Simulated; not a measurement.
Input

```yaml
crystal:
  lattice:
    - [0.0, 2.8898829689, 2.8898829689]
    - [2.8898829689, 0.0, 2.8898829689]
    - [2.8898829689, 2.8898829689, 0.0]
  atoms:
    - { symbol: Pt, position: [0.125, 0.125, 0.125] }
    - { symbol: Pt, position: [0.875, 0.875, 0.875] }
hamiltonian:
  xc: pbe
  pseudopotentials:
    kind: paw
    paw:
      Pt: "pseudopotentials/Pt.paw"
basis:
  ecutwfc: 420
  fft_grid_basis: typed
kpoints:
  mp_grid: { grid: [15, 15, 15], shift: [0, 0, 0] }
magnetization:
  spin_polarized: false
scf:
  occupations: { method: fermi_dirac, width: 0.1 }
```

Terminal output

```
Engine: dft, x86_64-unknown-linux-gnu
Pseudopotentials: kind: paw
Pseudopotential: Pt, paw, valence charge 18, recommended cutoff 420 eV (normal) 
Functional definition: PBE
  parameter kappa = 0.804
  parameter beta = 0.06672455060314922
  exchange = pbe_x(kappa = kappa, mu = beta*pi^2/3)
  correlation = pbe_c(beta = beta)
Crystal: 2 atoms, lattice volume = 48.269 Å³
Basis set: ecut = 420 eV, 941 PW (Γ)
Bands: 22, of which v1, the nominal top of the filled ones, is band 18 counted from 1 (17 counted from 0)
Symmetry: 48 space group operations
Space group: Fd-3m (ITA 227), of the structure as read, at distance tolerance 3.6e-5 Å
k-points: 120 of 3375
Non-local potential: Pt, projectors of the file, l = 0: 3, l = 1: 2, l = 2: 2, l = 3: 1
PAW form: soft (Blöchl's): semilocal exchange-correlation on the pseudo side does not see the compensation charge
PAW one-centre angular grid: Pt, 590 points (default); XC on 64 Gauss nodes
Initial density: superposition of atomic densities (neutral atoms: chi_scale 0, normalization atom), corrected by the library's trained network
Initial wavefunctions: pseudopotential atomic-orbital guess
Functional: x = pbe(κ = 0.804, μ = 0.2195149727645171), c = pbe(β = 0.06672455060314922)
SCF iter   1: F=—  HF=-25043.961769 eV  |F-HF|=—  |Δ(HF+E_count)|=         —  Δρ=4.59e-3  dr2=2.92e-3  ethr=1.77e-3  ⟨swp⟩=5.4  Hψ=11000  notcnv=0
SCF iter   2: F=—  HF=-25043.964887 eV  |F-HF|=—  |Δ(HF+E_count)|=   3.12e-3  Δρ=9.79e-4  dr2=3.54e-4  ethr=8.12e-6  ⟨swp⟩=2.6  Hψ=6142  notcnv=0
SCF iter   3: F=—  HF=-25043.964851 eV  |F-HF|=—  |Δ(HF+E_count)|=   3.53e-5  Δρ=3.00e-4  dr2=3.94e-5  ethr=9.83e-7  ⟨swp⟩=2.9  Hψ=5304  notcnv=0
SCF iter   4: F=—  HF=-25043.964848 eV  |F-HF|=—  |Δ(HF+E_count)|=   3.24e-6  Δρ=3.86e-5  dr2=8.45e-7  ethr=1.09e-7  ⟨swp⟩=2.0  Hψ=3922  notcnv=0
iter 5 did not close the SCF: its close was put off for the readings that it lacked (scf_convergence_deferred on its scf_iter line)
SCF iter   5: F=-25043.964849 eV  HF=-25043.964849 eV  |F-HF|=7.94e-9  |Δ(HF+E_count)|=   1.33e-6  Δρ=1.02e-5  dr2=7.20e-8  ethr=2.35e-9  ⟨swp⟩=2.0  Hψ=3849  notcnv=0
SCF iter   6: F=-25043.964849 eV  HF=-25043.964849 eV  |F-HF|=3.06e-10  |Δ(HF+E_count)|=   4.59e-8  Δρ=8.04e-7  dr2=3.53e-10  ethr=2.00e-10  ⟨swp⟩=1.0  Hψ=7001  notcnv=0
SCF 1 converged in 6 iterations: F = -25043.964849 eV  dr2 = 3.53e-10
SCF converged after 6 iterations
Free energy (F): -25043.964849 eV
Harris-Foulkes:  -25043.964849 eV  (|F-HF|=3.06e-10)
Internal energy: -25043.808588 eV  (E = F + TS)
E sigma→0 (E₀):  -25043.886719 eV
Entropy (-TS):   -0.156261 eV (-78.131 meV/atom)
Fermi energy:    12.591770 eV
--- Per-component energies (eV) ---
  E_band       = -634.167989
  E_kinetic    = 1272.078322
  E_local      = -4751.658950  (includes V_loc(G=0)·N_el)
  E_nonlocal   = 400.812994
  E_hartree    = 1812.645552
  E_xc         = -520.433596
  E_vxc        = -601.202022  (∫ρ·V_xc dr)
  E_paw        = -18908.975808  (= ΣΔE_a)
  E_vpaw       = -579.490756  (= ΣTr[D̂ρ^β])
  E_aug_tail   = 0.000401  (compensation charges beyond the density's cutoff)
  E_ewald      = -4348.277503
  E_smearing   = -0.156261  (= −TS)
  E_closure    = 0.000000  (closes the sum)
  Σ components = -25043.964849   (vs F -25043.964849, Δ=0.00e0)
```

Launched by

```sh
dft run input.yaml --threads 1 --pin off --max-ram 3584MiB --backend cpu --events-out ev --progress --plain --runs-dir out
```

On 1 thread of Intel(R) Xeon(R) Platinum 8259CL CPU @ 2.50GHz (Skylake/Cascade Lake) (shared host) this took about 4.5 s of wall time and 4.5 s of CPU time.
